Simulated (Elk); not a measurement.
## A metal with nuclear charge 41.00 (Nb)

Elk 11.2.3 (with local patches), all-electron APW+lo, PBE, scalar-relativistic bands, R·Kmax = 7.5, lmax = 8, energies extrapolated to zero smearing, Fermi–Dirac smearing of 0.082 eV, spheres of 2.57 bohr, meshes bcc 16×16×16, fcc 16×16×16, hcp 15×15×8; all structures at 18.13 Å³/atom, hcp at c/a = 1.62. For eight real non-magnetic metals such differences agreed with a second LAPW code within 2 meV/atom on the same meshes, but the meshes themselves leave up to 10 meV/atom. N(EF) comes from the interpolated density of states. The volume was set, not relaxed.

(1) Which structure is lowest at this volume?

Answers

(1) bcc, 336 meV/atom below fcc:

```json
{"structure": "bcc", "E − E(bcc, no spin) (meV/atom)": "0.0", "N(EF), interpolated DOS (states/eV/atom)": "1.66"}
{"structure": "fcc", "E − E(bcc, no spin) (meV/atom)": "336.4", "N(EF), interpolated DOS (states/eV/atom)": "1.54"}
{"structure": "hcp", "E − E(bcc, no spin) (meV/atom)": "362.5", "N(EF), interpolated DOS (states/eV/atom)": "1.49"}
```

Time and hardware: 3 timed runs behind this needed 14 to 32 s of wall time each, on one thread of Arm Neoverse V1. Launch command: `OMP_NUM_THREADS=1 elk`. The hosts were shared with other jobs.
